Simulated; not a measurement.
**ZrS2: the cell at several levels of theory**

The task here is to estimate one member of a computed series from the others.

Code: an electronic-structure code. PAW datasets, plane waves, zero pressure. (Calculated; spin-unpolarised; the phase may be known or hypothetical.)

## The cell

This is the cell as the run starts from it, not yet at rest; its lengths are not the crystal's.

Space group I4_1/amd (No. 141), tetragonal; a = 5.579 Å, c = 14.003 Å in the conventional setting, 36.32 Å³ an atom. Near Zr stand 6 S at 2.85–2.91 Å; near S stand 3 Zr at 2.85–2.91 Å.

The structure in full:

```
Zr S
1.0
    -2.78936    2.78936    7.00128
     2.78936   -2.78936    7.00128
     2.78936    2.78936   -7.00128
Zr S
2 4
Direct
  0.75000 0.25000 0.50000
  0.00000 0.00000 0.00000
  0.54200 0.04200 0.50000
  0.79200 0.79200 0.00000
  0.20800 0.20800 0.00000
  0.95800 0.45800 0.50000
```

Set-up of the first run:

input.yaml reads:

```yaml
crystal:
  lattice:
    - [-2.78935625, 2.78935625, 7.0012841875]
    - [2.78935625, -2.78935625, 7.0012841875]
    - [2.78935625, 2.78935625, -7.0012841875]
  atoms:
    - { symbol: Zr, position: [0.75, 0.25, 0.5] }
    - { symbol: Zr, position: [0.0, 0.0, 0.0] }
    - { symbol: S, position: [0.542, 0.042, 0.5] }
    - { symbol: S, position: [0.792, 0.792, 0.0] }
    - { symbol: S, position: [0.208, 0.208, 0.0] }
    - { symbol: S, position: [0.958, 0.458, 0.5] }
kpoints:
  mp_grid: { grid: [6, 6, 6] }
hamiltonian:
  xc: pbe
scf:
  occupations: { method: fermi_dirac, width: 0.02 }
relax:
  f_tol: 0.005
  cell: {}
output:
  write_density: true
  write_potential: true
  elf: true
  volumetric_format: npy
```

Launch:

```sh
$ dft run input.yaml --threads 2 --pin off --max-ram 29491MiB --backend cpu --events-out ev --progress --plain --runs-dir out
```

Steps of the session up to this table: Relaxation with PBE; Relaxing with r2SCAN; PBEsol: cell and atoms; Relaxing with LDA.

One table of the session follows, with a row left open; its other results are not shown here.

```
 level  a (Å)   c (Å)  volume (Å³/atom)
   PBE  5.087  11.277            24.321
r2SCAN      ?       ?                 ?
PBEsol  5.045  10.841            22.994
   LDA  5.014  10.633            22.272
```

Estimate the missing values for r2SCAN.

The run gave: a (Å): 5.080; c (Å): 11.212; volume (Å³/atom): 24.115. In the column «a (Å)» it lies between PBEsol (5.045) and PBE (5.087).

In words: The first relaxation changed the volume by -33.0 % from the start. The volume runs from LDA (least) to PBE (most), a spread of 9.2 %, or 3.0 % in length if all axes shared it alike.

Wall time of the runs with 6 atoms in the input: PBEsol relaxation, 14 s; LDA relaxation, 15 s; r2SCAN relaxation, 22 s; PBE relaxation, 36 s. They ran on 2 threads of AMD EPYC 7R13 (Zen 3). This isn't a like-for-like benchmark. The hosts were shared, and the program was a development build.
